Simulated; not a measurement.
## Computed properties of Ga2AsN (ordering on zincblende)

All numbers come from an electronic-structure code. Non-magnetic throughout. Whether this structure exists isn't addressed.

The cell is an ordered 4-atom cell of Ga2AsN on the zincblende lattice (P-4m2); cell and atoms were relaxed with r2SCAN. Space group P-4m2 (No. 115), tetragonal; a = 3.604 Å, c = 5.064 Å in the conventional setting, 16.44 Å³ an atom. N is surrounded by 4 Ga at 2.06 Å; Ga is surrounded by 2 N at 2.06 Å and 2 As at 2.36 Å; As is surrounded by 4 Ga at 2.36 Å.

```yaml
crystal:
  lattice:
    - [3.60393, 0.00000, 0.00000]
    - [0.00000, 3.60393, 0.00000]
    - [0.00000, 0.00000, 5.06377]
  atoms:
    - { symbol: N, position: [0.00000, 0.00000, 0.00000] }
    - { symbol: Ga, position: [0.00000, 0.50000, 0.80163] }
    - { symbol: As, position: [0.50000, 0.50000, 0.50000] }
    - { symbol: Ga, position: [0.50000, 0.00000, 0.19837] }
```

Gaps on the r2SCAN cell, each the least over its mesh and the special points:
```json
{"level": "PBE", "k mesh": "8×8×6", "gap (eV)": "none (overlap 0.11)", "kind": "–", "edges": "–", "least direct gap (eV)": "–", "rough cost": "19 core-seconds"}
{"level": "PBE+SOC", "k mesh": "8×8×6", "gap (eV)": "none (overlap 0.04)", "kind": "–", "edges": "–", "least direct gap (eV)": "–", "rough cost": "100 core-seconds"}
{"level": "r2SCAN", "k mesh": "8×8×6", "gap (eV)": "none (overlap 0.05)", "kind": "–", "edges": "–", "least direct gap (eV)": "–", "rough cost": "30 core-seconds"}
```
All runs use a smearing of 0.02 eV.
Wave cutoffs: 420 eV, 500 eV (r2SCAN).
Points off the special ones are mesh points or PBE's searched band edges, reused at the other levels.
Costs come from shared machines and give only the order; PBE's includes the band path.

With r2SCAN the bands overlap by 0.05 eV (counted from 1, band 23 peaks at Γ and band 24 bottoms out at M–Γ (0.90 of the way from M)): no gap. With PBE+SOC the bands overlap by 0.04 eV (counted from 1, band 46 peaks at R and band 47 bottoms out at M–Γ (0.90 of the way from M)): no gap.

No level opens a gap, but no hybrid is among them, and semilocal functionals can close a real gap.

Only the levels marked +SOC include spin-orbit coupling.

Overlapping bands make a metal at that level, for which these meshes are coarse; small forces, stresses and energy differences are uncertain. A small overlap in a semilocal functional can be an artefact that a hybrid or GW lifts.
